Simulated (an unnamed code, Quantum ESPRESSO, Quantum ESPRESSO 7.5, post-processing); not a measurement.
**Thickness dependence of honeycomb GaN**

What does each added layer of honeycomb GaN bring in screening, and what does it do to the gap?

Calculated with Quantum ESPRESSO 7.5; plane-wave DFT, PBE, PseudoDojo norm-conserving pseudopotentials (geometry by the unnamed code with PAW datasets; geometry under PBE and PBE-D3(BJ)).

Most raw output is cut from this account.

## Step 1: Starting point

The cell holds 2 atoms: 1 N and 1 Ga. Its edges and angles: a = 3.210 Å, b = 3.210 Å, c = 17.000 Å, α = 90.0°, β = 90.0°, γ = 120.0°. It derives from GaN. Vacuum lies along c.

This sheet is a model structure: its symmetry is held, and its stability is not tested here.

## Step 2: Relaxation with the unnamed code, 1 layer

A relaxation in the unnamed code fixes the structure of this slab for the runs on it.

Input file input.yaml:

```yaml
crystal:
  lattice:
    - [3.21, 0.0, 0.0]
    - [-1.605, 2.7799415461, 0.0]
    - [0.0, 0.0, 17.0]
  atoms:
    - { symbol: "N", position: [0.6666666667, 0.3333333333, 0.5] }
    - { symbol: Ga, position: [0.3333333333, 0.6666666667, 0.5] }
kpoints:
  mp_grid: { grid: [12, 12, 1] }
hamiltonian:
  xc: pbe
scf:
  occupations: { method: fermi_dirac, width: 0.05 }
  convergence: { dr2_threshold: 1.0e-08 }
efield:
  axis: 3
  dipole_correction: true
  ramp_position: 0.97
  ramp_width: 0.04
relax:
  f_tol: 0.01
  cell: { fix: [c, alpha, beta] }
output:
  write_potential: true
  write_density: true
  volumetric_format: npy
```

Launch:

```
$ dft run input.yaml --threads 4 --pin off --max-ram 8192MiB --backend cpu --events-out ev --progress --plain --runs-dir out
```

The job ended after 3 s (4 threads of Arm Neoverse V1, shared host; peak memory 0.45 GiB; 11 s of CPU time).

Little changed from the start: no atom moved by 0.005 Å and no cell edge by 0.1 %.

This step gave:

| Quantity | Value |
| --- | --- |
| free energy | -4167.2065 eV |
| Fermi energy | -1.981 eV |
| gap by band count | 2.159 eV |
| symmetry operations | 6 |
| dipole along the normal | -5.54e-6 e·Å |
| vacuum level at the upper face over a Fermi level inside the gap | 4.183 eV |
| vacuum level at the lower face over a Fermi level inside the gap | 4.183 eV |

## Step 3: Self-consistent run, 1 layer: no field

The zero-field run is the reference. tefield and dipfield are on already, so that all runs share k-points and boundary.

Level of this step: plane-wave DFT, PBE, PseudoDojo norm-conserving pseudopotentials (Quantum ESPRESSO 7.5).

Input file n1.f0.in:

```
&control
  prefix = 'n1.f0'
  outdir = './out'
  pseudo_dir = './pseudo'
  calculation = 'scf'
  tprnfor = .true.
  tefield = .true.
  dipfield = .true.
/
&system
  ibrav = 0
  nat = 2
  ntyp = 2
  ecutwfc = 72
  ecutrho = 288
  occupations = 'smearing'
  smearing = 'fd'
  degauss = 0.004
  edir = 3
  emaxpos = 0.97
  eopreg = 0.04
  eamp = 0.0
  nbnd = 13
/
&electrons
  conv_thr = 1e-09
  mixing_beta = 0.4
  electron_maxstep = 120
  mixing_mode = 'plain'
/
ATOMIC_SPECIES
  N   14.0070  N.dojo-sr-pbe-0.4.1-standard.upf
  Ga  69.7230  Ga.dojo-sr-pbe-0.4.1-standard.upf
CELL_PARAMETERS angstrom
  3.21113844719661 0.00000000000000 0.00000000000000
  -1.60556922359831 2.78092747034118 0.00000000000000
  0.00000000000000 0.00000000000000 17.00000000000000
ATOMIC_POSITIONS crystal
  N   0.666666666667 0.333333333333 0.500000035870
  Ga  0.333333333333 0.666666666667 0.499999964130
K_POINTS automatic
  12 12 1 0 0 0
```

Launch:

```
$ OMP_NUM_THREADS=1 mpirun -n 4 pw.x -nk 4 -in n1.f0.in > n1.f0.out
```

Read from the output:

```
free energy                          : -2363.4100 eV
Fermi energy                         : -1.794 eV
dipole along the normal              : 0 e·Å
valence top, on the run's zero       : -2.950 eV
conduction bottom, on the run's zero : -0.7654 eV
gap by band count                    : 2.184 eV
```

The run needed 11 iterations to bring the estimated error under 1e-09 Ry.

## Step 4: Potential by pp.x, 1 layer

plot_num = 11 writes the bare and Hartree potential. It leaves out exchange and correlation, which fade slowly, so it flattens close to the surface.

Input file n1.f0.pot.in:

```
&inputpp
  prefix = 'n1.f0'
  outdir = './out'
  filplot = 'n1.f0.pot.dat'
  plot_num = 11
/
```

Launch:

```
$ OMP_NUM_THREADS=1 mpirun -n 4 pp.x -in n1.f0.pot.in > n1.f0.pot.out
```

This step gave:

- slope of the potential above: 3.93e-5 eV/Å
- upper vacuum line continued to the top atoms, over the valence top: 5.295 eV
- slope of the potential below: -3.43e-5 eV/Å
- lower vacuum line continued to the bottom atoms, over the valence top: 5.295 eV
- vacuum level at the upper face over the valence top of the mesh: 5.295 eV
- vacuum level at the lower face over the valence top of the mesh: 5.295 eV

Electrostatic potential energy of an electron, with the sawtooth; zero at the highest filled level of the SCF mesh. Potential energy, planar mean against z:

```csv
z (Å),"potential energy, planar mean (eV)"
0.0,5.30
0.5,5.30
1.0,5.30
1.5,5.30
2.0,5.30
2.5,5.30
3.0,5.30
3.5,5.30
4.0,5.30
4.5,5.29
5.0,5.29
5.5,5.29
6.0,5.26
6.5,5.14
7.0,4.65
7.5,2.54
8.0,-6.15
8.5,-17.4
9.0,-6.15
9.5,2.54
10.0,4.65
10.5,5.14
11.0,5.26
11.5,5.29
12.0,5.29
12.5,5.29
13.0,5.30
13.5,5.30
14.0,5.30
14.5,5.30
15.0,5.30
15.5,5.30
16.0,5.30
16.5,5.30
```

## Step 5: Ground state, 1 layer: field 0.1 V/Å

eamp is the field in Hartree atomic units (1 a.u. = 51.42 V/Å). With dipfield on, it is the field in the vacuum beside an isolated sheet. The run starts from the density of the one before.

n1.f1.in, as its differences from the input of step 3:

```diff
@@ -1,3 +1,3 @@
 &control
-  prefix = 'n1.f0'
+  prefix = 'n1.f1'
   outdir = './out'
@@ -21,3 +21,3 @@
   eopreg = 0.04
-  eamp = 0.0
+  eamp = 0.00194469
   nbnd = 13
@@ -29,2 +29,3 @@
   mixing_mode = 'plain'
+  startingpot = 'file'
 /
```

Launch:

```
$ cp -r out/n1.f0.save out/n1.f1.save
$ OMP_NUM_THREADS=1 mpirun -n 4 pw.x -nk 4 -in n1.f1.in > n1.f1.out
```

Numbers from this step:

| Item | Value |
| --- | --- |
| free energy | -2363.4107 eV |
| Fermi energy | -1.776 eV |
| dipole along the normal | 0.01272 e·Å |
| valence top, on the run's zero | -2.936 eV |
| conduction bottom, on the run's zero | -0.7529 eV |
| gap by band count | 2.183 eV |

## Step 6: Potential by pp.x, 1 layer

Input file n1.f1.pot.in:

```
&inputpp
  prefix = 'n1.f1'
  outdir = './out'
  filplot = 'n1.f1.pot.dat'
  plot_num = 11
/
```

Launch:

```
$ OMP_NUM_THREADS=1 mpirun -n 4 pp.x -in n1.f1.pot.in > n1.f1.pot.out
```

Read from the output:

```
slope of the potential above                                          : 0.1000 eV/Å
upper vacuum line continued to the top atoms, over the valence top    : 5.167 eV
slope of the potential below                                          : 0.09996 eV/Å
lower vacuum line continued to the bottom atoms, over the valence top : 5.425 eV
```

The slope in the vacuum is 0.100 eV/Å for an applied 0.10 V/Å, as it should be.

## Step 7: Band structure, 1 layer: no field

A bands run reads the converged density and follows the path given under K_POINTS.

n1.f0.bands.in, as its differences from the input of step 5:

```diff
@@ -1,7 +1,6 @@
 &control
-  prefix = 'n1.f1'
+  prefix = 'n1.f0.bands'
   outdir = './out'
   pseudo_dir = './pseudo'
-  calculation = 'scf'
-  tprnfor = .true.
+  calculation = 'bands'
   tefield = .true.
@@ -21,3 +20,3 @@
   eopreg = 0.04
-  eamp = 0.00194469
+  eamp = 0.0
   nbnd = 13
@@ -25,7 +24,6 @@
 &electrons
-  conv_thr = 1e-09
+  conv_thr = 1e-07
   mixing_beta = 0.4
   electron_maxstep = 120
-  mixing_mode = 'plain'
-  startingpot = 'file'
+  mixing_mode = 'local-TF'
 /
@@ -41,3 +39,7 @@
   Ga  0.333333333333 0.666666666667 0.499999964130
-K_POINTS automatic
-  12 12 1 0 0 0
+K_POINTS crystal_b
+4
+  0.0000000000 0.0000000000 0.0000000000 12
+  0.5000000000 0.0000000000 0.0000000000 12
+  0.3333333333 0.3333333333 0.0000000000 12
+  0.0000000000 0.0000000000 0.0000000000 1
```

Launch:

```
$ cp -r out/n1.f0.save out/n1.f0.bands.save
$ cp out/n1.f0.xml out/n1.f0.bands.xml
$ OMP_NUM_THREADS=1 mpirun -n 4 pw.x -nk 4 -in n1.f0.bands.in > n1.f0.bands.out
```

This step gave:

| Property | Result |
| --- | --- |
| dipole along the normal | 0 e·Å |
| valence top, on the run's zero | -2.950 eV |
| conduction bottom, on the run's zero | -0.7655 eV |
| gap by band count | 2.185 eV |

Band numbers count within the set of bands kept for display. Electronic bands along the path, in eV, zero at the highest filled level of the SCF mesh; v1 is the highest filled band, c1 the lowest empty one:

```csv
point,v3,v2,v1,c1,c2,c3,c4
Γ,-2.57,-0.33,-0.33,2.18,4.80,5.09,5.97
halfway,-3.53,-1.65,-1.29,4.18,5.36,6.37,7.14
M,-6.09,-2.09,-0.34,4.79,5.25,8.26,9.25
halfway,-5.88,-3.17,-0.19,4.94,6.43,8.52,9.24
K,-5.56,-4.26,0.00,5.09,7.40,8.89,9.34
halfway,-3.91,-1.94,-1.38,4.76,5.41,6.85,7.39
Γ,-2.57,-0.33,-0.33,2.18,4.80,5.09,5.97
```

Along this path the valence top lies at K and the conduction bottom at Γ.

## Step 8: Polarisability from the dipole between 0 and 0.1 V/A, 1 layer

This step gave:

| Item | Value |
| --- | --- |
| change of slope in the vacuum | 0.10000 eV/Å |
| polarisability a cell | 1.832 Å³ |
| sheet polarisability 4πα/A | 2.578 Å |

Change of the potential energy, second field less first against z:

z (Å), change of the potential energy, second field less first (eV) and a bar from the least value:
```
      0.0     -0.360 #######
      0.5     -0.670 
      1.0     -0.620 #
      1.5     -0.570 ##
      2.0     -0.520 ###
      2.5     -0.470 #####
      3.0     -0.420 ######
      3.5     -0.370 #######
      4.0     -0.320 ########
      4.5     -0.271 #########
      5.0     -0.221 ##########
      5.5     -0.171 ############
      6.0     -0.123 #############
      6.5     -0.078 ##############
      7.0     -0.039 ###############
      7.5     -0.013 ###############
      8.0     -0.004 ###############
      8.5      0.000 ################
      9.0      0.004 ################
      9.5      0.014 ################
     10.0      0.039 ################
     10.5      0.078 #################
     11.0      0.124 ##################
     11.5      0.172 ####################
     12.0      0.222 #####################
     12.5      0.272 ######################
     13.0      0.322 #######################
     13.5      0.372 ########################
     14.0      0.422 #########################
     14.5      0.472 ###########################
     15.0      0.522 ############################
     15.5      0.572 #############################
     16.0      0.622 ##############################
     16.5      0.615 ##############################
```

## Step 9: Geometry from the unnamed code, 2 layers

Level of this step: plane-wave DFT, PBE-D3(BJ), unnamed-code PAW (unnamed code).

System of this step: honeycomb GaN, 2 layers, AA' stacking. The cell holds 4 atoms: 2 N and 2 Ga. Cell: a = 3.210 Å, b = 3.210 Å, c = 20.300 Å, α = 90.0°, β = 90.0°, γ = 120.0°. It derives from GaN. Vacuum lies along c.

input.yaml, the sections that differ from step 2:

```yaml
crystal:
  lattice:
    - [3.21, 0.0, 0.0]
    - [-1.605, 2.7799415461, 0.0]
    - [0.0, 0.0, 20.3]
  atoms:
    - { symbol: "N", position: [0.6666666667, 0.3333333333, 0.4187192118] }
    - { symbol: Ga, position: [0.3333333333, 0.6666666667, 0.4187192118] }
    - { symbol: "N", position: [0.3333333333, 0.6666666667, 0.5812807882] }
    - { symbol: Ga, position: [0.6666666667, 0.3333333333, 0.5812807882] }
hamiltonian:
  xc: pbe
  dispersion: d3bj
# kpoints, scf, efield, relax, output: as in step 2
```

Launch:

```
$ dft run input.yaml --threads 4 --pin off --max-ram 8192MiB --backend cpu --events-out ev --progress --plain --runs-dir out
```

Wall time 19 s (4 threads); peak memory 0.48 GiB; 72 s of CPU time.

Step by step:

```csv
step,energy less that of the first step (eV),largest force component (eV/Å),pressure (GPa),volume (Å³)
1,0.0000,0.2135,-0.14,181.15
2,-0.0903,0.1853,0.18,181.26
3,-0.1696,0.1372,0.96,181.81
4,-0.1579,0.3713,0.50,190.44
5,-0.1573,0.1837,-1.62,190.54
6,-0.1971,0.0887,-0.03,185.59
7,-0.2050,0.0646,-0.03,187.50
8,-0.2058,0.0094,-0.01,187.53
9*,-0.2111,0.0093,0.03,187.53
```

Relaxation steps marked * repeat the geometry before them on a plane-wave basis chosen anew for their cell, so energy and pressure can jump there. Relaxation steps 4, 5 were tried and not accepted.

```csv
cell as run,before,after,change
a (Å),3.210,3.266,+1.7 %
b (Å),3.210,3.266,+1.7 %
```

The atoms that moved most (Å, along periodic axes as changes of fractional coordinates times the final cell, across vacuum about the mean position):

```csv
atom,dx,dy,dz,length
Ga4,0.000,0.000,-0.499,0.499
Ga2,0.000,0.000,0.499,0.499
N1,0.000,0.000,0.426,0.426
N3,0.000,0.000,-0.426,0.426
```

The relaxed structure:

```cif
data_structure
_symmetry_space_group_name_H-M 'P 1'
_symmetry_Int_Tables_number 1
_cell_length_a 3.2661
_cell_length_b 3.2661
_cell_length_c 20.3000
_cell_angle_alpha 90.000
_cell_angle_beta 90.000
_cell_angle_gamma 120.000
_cell_volume 187.53
loop_
_atom_site_label
_atom_site_type_symbol
_atom_site_fract_x
_atom_site_fract_y
_atom_site_fract_z
_atom_site_occupancy
N1 N 0.66667 0.33333 0.43969 1
Ga2 Ga 0.33333 0.66667 0.44328 1
N3 N 0.33333 0.66667 0.56031 1
Ga4 Ga 0.66667 0.33333 0.55672 1
```

Read from the output:

* free energy: -8335.2630 eV
* Fermi energy: -0.6158 eV
* gap by band count: 2.055 eV
* dipole along the normal: -1.05e-5 e·Å
* vacuum level at the upper face over a Fermi level inside the gap: 4.243 eV
* vacuum level at the lower face over a Fermi level inside the gap: 4.243 eV

## Step 10: Self-consistent run, 2 layers: no field

Level of this step: plane-wave DFT, PBE, PseudoDojo norm-conserving pseudopotentials (Quantum ESPRESSO 7.5).

Input file n2.f0.in:

```
&control
  prefix = 'n2.f0'
  outdir = './out'
  pseudo_dir = './pseudo'
  calculation = 'scf'
  tprnfor = .true.
  tefield = .true.
  dipfield = .true.
/
&system
  ibrav = 0
  nat = 4
  ntyp = 2
  ecutwfc = 72
  ecutrho = 288
  occupations = 'smearing'
  smearing = 'fd'
  degauss = 0.004
  edir = 3
  emaxpos = 0.97
  eopreg = 0.04
  eamp = 0.0
  nbnd = 22
/
&electrons
  conv_thr = 1e-09
  mixing_beta = 0.4
  electron_maxstep = 120
  mixing_mode = 'plain'
/
ATOMIC_SPECIES
  N   14.0070  N.dojo-sr-pbe-0.4.1-standard.upf
  Ga  69.7230  Ga.dojo-sr-pbe-0.4.1-standard.upf
CELL_PARAMETERS angstrom
  3.26606311212094 -0.00000000000000 0.00000000000000
  -1.63303155606047 2.82849362546000 -0.00000000000000
  0.00000000000000 0.00000000000000 20.30000000000000
ATOMIC_POSITIONS crystal
  N   0.666666666667 0.333333333333 0.439693754988
  Ga  0.333333333333 0.666666666667 0.443279977552
  N   0.333333333333 0.666666666667 0.560306364985
  Ga  0.666666666667 0.333333333333 0.556719902475
K_POINTS automatic
  12 12 1 0 0 0
```

Launch:

```
$ OMP_NUM_THREADS=1 mpirun -n 4 pw.x -nk 4 -in n2.f0.in > n2.f0.out
```

Read from the output:

```
free energy                          : -4727.0634 eV
Fermi energy                         : -0.3654 eV
dipole along the normal              : 0 e·Å
valence top, on the run's zero       : -1.493 eV
conduction bottom, on the run's zero : 0.5866 eV
gap by band count                    : 2.080 eV
```

## Step 11: Potential by pp.x, 2 layers

Input file n2.f0.pot.in:

```
&inputpp
  prefix = 'n2.f0'
  outdir = './out'
  filplot = 'n2.f0.pot.dat'
  plot_num = 11
/
```

Launch:

```
$ OMP_NUM_THREADS=1 mpirun -n 4 pp.x -in n2.f0.pot.in > n2.f0.pot.out
```

Read from the output:

* slope of the potential above: 4.66e-5 eV/Å
* upper vacuum line continued to the top atoms, over the valence top: 5.354 eV
* slope of the potential below: -4.09e-5 eV/Å
* lower vacuum line continued to the bottom atoms, over the valence top: 5.354 eV
* vacuum level at the upper face over the valence top of the mesh: 5.354 eV
* vacuum level at the lower face over the valence top of the mesh: 5.354 eV

## Step 12: Self-consistent run, 2 layers: field 0.1 V/Å

n2.f1.in, as its differences from the input of step 10:

```diff
@@ -1,3 +1,3 @@
 &control
-  prefix = 'n2.f0'
+  prefix = 'n2.f1'
   outdir = './out'
@@ -21,3 +21,3 @@
   eopreg = 0.04
-  eamp = 0.0
+  eamp = 0.00194469
   nbnd = 22
@@ -29,2 +29,3 @@
   mixing_mode = 'plain'
+  startingpot = 'file'
 /
```

Launch:

```
$ cp -r out/n2.f0.save out/n2.f1.save
$ OMP_NUM_THREADS=1 mpirun -n 4 pw.x -nk 4 -in n2.f1.in > n2.f1.out
```

Read from the output:

| Property | Result |
| --- | --- |
| free energy | -4727.0646 eV |
| Fermi energy | -0.3479 eV |
| dipole along the normal | 0.02344 e·Å |
| valence top, on the run's zero | -1.478 eV |
| conduction bottom, on the run's zero | 0.6005 eV |
| gap by band count | 2.079 eV |

## Step 13: Potential by pp.x, 2 layers

Input file n2.f1.pot.in:

```
&inputpp
  prefix = 'n2.f1'
  outdir = './out'
  filplot = 'n2.f1.pot.dat'
  plot_num = 11
/
```

Launch:

```
$ OMP_NUM_THREADS=1 mpirun -n 4 pp.x -in n2.f1.pot.in > n2.f1.pot.out
```

Read from the output:

```
slope of the potential above                                          : 0.1000 eV/Å
upper vacuum line continued to the top atoms, over the valence top    : 5.248 eV
slope of the potential below                                          : 0.09995 eV/Å
lower vacuum line continued to the bottom atoms, over the valence top : 5.462 eV
```

The slope in the vacuum is 0.100 eV/Å for an applied 0.10 V/Å, as it should be.

## Step 14: Bands along a path, 2 layers: no field

n2.f0.bands.in, as its differences from the input of step 12:

```diff
@@ -1,7 +1,6 @@
 &control
-  prefix = 'n2.f1'
+  prefix = 'n2.f0.bands'
   outdir = './out'
   pseudo_dir = './pseudo'
-  calculation = 'scf'
-  tprnfor = .true.
+  calculation = 'bands'
   tefield = .true.
@@ -21,3 +20,3 @@
   eopreg = 0.04
-  eamp = 0.00194469
+  eamp = 0.0
   nbnd = 22
@@ -25,7 +24,6 @@
 &electrons
-  conv_thr = 1e-09
+  conv_thr = 1e-07
   mixing_beta = 0.4
   electron_maxstep = 120
-  mixing_mode = 'plain'
-  startingpot = 'file'
+  mixing_mode = 'local-TF'
 /
@@ -43,3 +41,7 @@
   Ga  0.666666666667 0.333333333333 0.556719902475
-K_POINTS automatic
-  12 12 1 0 0 0
+K_POINTS crystal_b
+4
+  0.0000000000 0.0000000000 0.0000000000 12
+  0.5000000000 0.0000000000 0.0000000000 12
+  0.3333333333 0.3333333333 0.0000000000 12
+  0.0000000000 0.0000000000 0.0000000000 1
```

Launch:

```
$ cp -r out/n2.f0.save out/n2.f0.bands.save
$ cp out/n2.f0.xml out/n2.f0.bands.xml
$ OMP_NUM_THREADS=1 mpirun -n 4 pw.x -nk 4 -in n2.f0.bands.in > n2.f0.bands.out
```

This step gave:

| Property | Result |
| --- | --- |
| dipole along the normal | 0 e·Å |
| valence top, on the run's zero | -1.488 eV |
| conduction bottom, on the run's zero | 0.5866 eV |
| gap by band count | 2.075 eV |

Band numbers count within the set of bands kept for display. The electronic bands at the labelled points (eV, zero at the highest filled level of the SCF mesh; v1 is the highest filled band, c1 the lowest empty one):

```csv
point,v4,v3,v2,v1,c1,c2,c3,c4
Γ,-0.94,-0.94,-0.36,-0.36,2.08,3.67,4.83,5.08
halfway,-2.77,-1.95,-1.14,-0.18,4.22,4.56,5.78,6.29
M,-2.77,-1.84,-1.62,-0.28,4.07,5.36,6.29,6.33
halfway,-3.90,-2.81,-1.31,-0.28,5.01,6.23,6.63,7.13
K,-5.04,-3.68,-0.68,-0.68,6.07,6.07,7.78,7.90
halfway,-2.83,-2.41,-1.74,-0.05,4.82,4.83,6.48,6.68
Γ,-0.94,-0.94,-0.36,-0.36,2.08,3.67,4.83,5.08
```

Along this path the valence top lies between K and Γ and the conduction bottom at Γ.

## Step 15: Polarisability from the dipole between 0 and 0.1 V/A, 2 layers

This step gave:

| Item | Value |
| --- | --- |
| change of slope in the vacuum | 0.09999 eV/Å |
| polarisability a cell | 3.376 Å³ |
| sheet polarisability 4πα/A | 4.592 Å |

Change of the potential energy, second field less first against z:

```csv
z (Å),"change of the potential energy, second field less first (eV)"
0.0,-0.392
0.5,-0.734
1.0,-0.684
1.5,-0.634
2.0,-0.584
2.5,-0.534
3.0,-0.484
3.5,-0.434
4.0,-0.384
4.5,-0.334
5.0,-0.285
5.5,-0.235
6.0,-0.185
6.5,-0.137
7.0,-0.0922
7.5,-0.0537
8.0,-0.0282
8.5,-0.0184
9.0,-0.0136
9.5,-0.0100
10.0,-0.00289
10.5,0.00635
11.0,0.0113
11.5,0.0156
12.0,0.0209
12.5,0.0369
13.0,0.0689
13.5,0.111
14.0,0.158
14.5,0.207
15.0,0.256
15.5,0.306
16.0,0.356
16.5,0.406
17.0,0.456
17.5,0.506
18.0,0.556
18.5,0.606
19.0,0.656
19.5,0.706
20.0,0.159
```

(Part 1 of 2 ends here.)

[Logs are printed without paths, hosts, clocks, repeated set-up lines and the standing remarks that a program may print on its own settings, such as how far it seeks lower states.]

[Hosts, paths, dates, database ids (printed as entryN), source tags and the programs' standing remarks are cut or masked in the printed files.]

[Maps of the electrostatic potential energy from the unnamed code leave out the sawtooth potential of an applied field or a dipole correction, so their vacuum need not be flat; planar profiles and work functions include it.]
